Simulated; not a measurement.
## What DFT gives for Yb2AlGe2

```
CELL_PARAMETERS angstrom
6.70704 0.01128 0.05418
0.01128 6.78897 -0.01051
0.03238 -0.00628 4.06930
ATOMIC_POSITIONS crystal
Yb 0.18183 0.73682 0.42924
Yb 0.35442 0.15601 0.52523
Yb 0.85611 0.33250 0.51429
Yb 0.69761 0.83087 0.50609
Al 0.96958 0.99163 0.92591
Al 0.53112 0.49644 0.97493
Ge 0.35981 0.89839 0.00466
Ge 0.10937 0.34793 0.95172
Ge 0.65234 0.12387 0.00016
Ge 0.85035 0.60781 0.00156
```

Single point with r2SCAN, collinear spin. Cutoff 500 eV, PAW datasets, 3×3×5 (shifted by 0, 0.5, 0 steps) k mesh, fermi-dirac filling (width 0.1 eV).

No atom carries over 0.3 μB, and the net moment is 0.19 μB a cell; the state need not be the lowest.

- Forces: The largest is on Yb1: 5.65 eV/Å, components (-2.01, -4.26, 3.13). It makes 159° with the line to a nearest neighbour, Ge7 at 2.36 Å, pointing away from it.
- Stress: The pressure is 18.9 GPa (compression positive), so with the atoms held at these fractions the cell would first expand; the forces are large, so a full relaxation may end otherwise. The principal stresses 14.1, 19.3, 23.3 GPa differ, so its shape would change too.
- Charges: Bader charges in e: Yb +1.20 to +1.24, Al +0.73 to +0.82, Ge -1.79 to -1.36. In the mean Yb gives up most and Ge takes most.
- Formation energy: -0.27 eV an atom against the elements' usual phases (free molecules for gases, crystals otherwise, with no correction for O₂ or N₂), so it is bound against them; other compounds may still compete. Relaxing would lower it.
- At the Fermi level: It is a metal, with about 8.1 states/eV a cell as the mean within 0.25 eV of the Fermi level, mostly Yb f (54 %), Yb d (21 %) and Ge p (16 %).

Origin: a cell with some sites substituted, so it need not be a known compound. Caveats: the k mesh is coarse if the cell is a metal; atoms or cell far from equilibrium; f levels without a U or exact exchange are poorly placed.

Timing: the run behind this (10 atoms in its input) took 9.2 min of wall time on 2 threads (processor not recorded). The program was a development build.
